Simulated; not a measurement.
Method: DFT PBE, scalar-relativistic, plane waves, PAW. All cells share a 420 eV cutoff and Γ-centred k meshes spaced about 0.3 Å⁻¹ or finer (0.25 for metals, 2π included). No spin polarisation in the final relaxations.

These are static total energies at zero pressure. All come from trial cells, and lower structures may exist.

Question: Which of these relaxed structures of Nb2AlB5 is the lowest in energy?
1.

```
CELL_PARAMETERS angstrom
3.10908 0.00000 0.00000
-1.55454 2.69255 0.00000
0.00000 0.00000 9.46030
ATOMIC_POSITIONS crystal
Al 0.00000 0.00000 0.98111
Nb 0.00000 0.00000 0.69498
Nb 0.00000 0.00000 0.34315
B 0.33333 0.66667 0.15707
B 0.66667 0.33333 0.16078
B 0.33333 0.66667 0.51665
B 0.66667 0.33333 0.52036
B 0.33333 0.66667 0.84490
```

2.

```
CELL_PARAMETERS angstrom
1.65916 -14.94446 0.00000
1.65916 14.94446 0.00000
0.00000 0.00000 3.08485
ATOMIC_POSITIONS crystal
Al 0.54369 0.45631 0.75000
Al 0.45631 0.54369 0.25000
Nb 0.36764 0.63236 0.75000
Nb 0.63236 0.36764 0.25000
Nb 0.28141 0.71859 0.25000
Nb 0.71859 0.28141 0.75000
B 0.01409 0.98591 0.25000
B 0.07192 0.92808 0.25000
B 0.10117 0.89883 0.75000
B 0.16203 0.83797 0.75000
B 0.19433 0.80567 0.25000
B 0.89883 0.10117 0.25000
B 0.83797 0.16203 0.25000
B 0.98591 0.01409 0.75000
B 0.92808 0.07192 0.75000
B 0.80567 0.19433 0.75000
```

3.

```
CELL_PARAMETERS angstrom
1.54141 0.88993 9.54551
-1.54141 0.88993 9.54551
0.00000 -1.77987 9.54551
ATOMIC_POSITIONS crystal
Al 0.00000 0.00000 0.00000
Nb 0.12018 0.12018 0.12018
Nb 0.87982 0.87982 0.87982
B 0.72461 0.72461 0.72461
B 0.38953 0.38953 0.38953
B 0.27539 0.27539 0.27539
B 0.61047 0.61047 0.61047
B 0.50000 0.50000 0.50000
```

Answer: 2. It has space group Cmcm (No. 63); the next, 3, with space group R-3m (No. 166), lies 85 meV/atom higher. Counting B atoms around Al and Nb (those within 1.25 times the shortest such distance or 1.15 times the sum of covalent radii, 1.27 where that leaves under three; a plus sign parts nearer from farther groups; a slash parts the counts of unlike sites), the lowest has Nb 6+1/12, Al 12 and the next has Nb 3+6, Al 12. The lowest holds B–B chains (shortest 1.73 Å); the next holds B–B nets (shortest 1.78 Å).

With atoms moved at random, Cmcm came back. Without a clear test, and held by symmetry: R-3m and P3m1.

Some types were kept out of the candidates beforehand, so the set may lack a known form.

Timing: 6 of the runs behind this (PBE cell relaxation; inputs of 8 to 16 atoms) took 12 s to 6.5 min of wall time each (median 37 s), on one thread of Intel Xeon 6975P-C (Granite Rapids). Launch command: `dft run input.yaml --threads 1 --pin off --max-ram 2560MiB --backend cpu --events-out ev --progress --plain --runs-dir out`. The hosts were shared, and the program was a development build.
